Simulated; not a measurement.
The cell of TaGa₃ is invented: random cell by space group and Wyckoff sites (P2/m, No. 10). Its size is a rough estimate.

```cif
data_structure
_symmetry_space_group_name_H-M 'P2/m'
_symmetry_Int_Tables_number 10
_cell_length_a 3.7171
_cell_length_b 4.1730
_cell_length_c 5.0704
_cell_angle_alpha 90.000
_cell_angle_beta 103.037
_cell_angle_gamma 90.000
_cell_volume 76.62
loop_
_atom_site_label
_atom_site_type_symbol
_atom_site_symmetry_multiplicity
_atom_site_Wyckoff_symbol
_atom_site_fract_x
_atom_site_fract_y
_atom_site_fract_z
_atom_site_occupancy
Ta1 Ta 1 b 0.00000 0.50000 0.00000 1
Ga1 Ga 2 k 0.00000 0.76960 0.50000 1
Ga2 Ga 1 h 0.50000 0.50000 0.50000 1
```

These are results of an electronic-structure code, DFT PBE, scalar-relativistic, plane waves, PAW, not measurements. Cutoff 420 eV, Gaussian smearing, Γ-centred meshes. Cell and atoms relax first on a coarse mesh and then on a finer one. In between, the cell is made exact in the group found at 0.06 Å. In metals the finer mesh still leaves noise of several meV/atom or more. The steps can't lower the symmetry of their start. No spin polarisation.

A guess keeps its type if space group and coordination stay and the shape of the cell changes little (axis ratios within about 15 %, angles within 6°); the volume may change.

Problem. Does this structure survive the relaxation?

Solution. It doesn't keep its type. The symmetry goes from P2/m (No. 10) to Pmmm (No. 47). The volume per atom grows by 23.6 %, from 19.2 to 23.7 Å³. The shortest distance goes from 1.92 Å (Ga–Ga) to 2.49 Å (Ga–Ga). Counting neighbours within 15 % of an atom's shortest distance, the start has Ga 3/4, Ta 6 and the end Ga 5/6, Ta 10. In detail, at the end Ta is surrounded by 8 Ga at 2.71–2.75 Å and 2 Ta at 2.81 Å; Ga on a site of symmetry mm2 has 1 Ga at 2.49 Å, 2 Ta at 2.71 Å, 2 Ga at 2.81 Å and 2 Ga at 3.31 Å; around Ga on a site of symmetry mmm lie 4 Ta at 2.75 Å, 2 Ga at 2.81 Å and 4 Ga at 3.31 Å.

```cif
data_structure
_symmetry_space_group_name_H-M 'P 1'
_symmetry_Int_Tables_number 1
_cell_length_a 2.8110
_cell_length_b 4.7306
_cell_length_c 7.1198
_cell_angle_alpha 90.000
_cell_angle_beta 90.000
_cell_angle_gamma 90.000
_cell_volume 94.68
loop_
_atom_site_label
_atom_site_type_symbol
_atom_site_fract_x
_atom_site_fract_y
_atom_site_fract_z
_atom_site_occupancy
Ta1 Ta 0.00000 0.00000 0.50000 1
Ga1 Ga 0.50000 0.00000 0.17511 1
Ga2 Ga 0.50000 0.00000 0.82489 1
Ga3 Ga 0.50000 0.50000 0.50000 1
```

The last run used a 10×16×8 mesh (in the run's order of axes) for its 4-atom cell and Gaussian smearing of 0.10 eV. These runs have no spin–orbit coupling, which can matter for Ta. A structure relaxed within its symmetry needn't be a true minimum.

In counts of neighbours, a slash parts the counts of unlike sites.

Wall-clock times with 4 atoms in the input, where recorded: PBE single point, 1.9 s; PBE cell relaxation (3 runs), 36 s to 3.4 min each. They ran on 4 threads of Arm Neoverse V2. Launch command: `dft run input.yaml --threads 4 --pin off --max-ram 8192MiB --backend cpu --events-out ev --progress --plain --runs-dir out`. Each time covers all that its run computed. The hosts were shared, and the program was a development build.
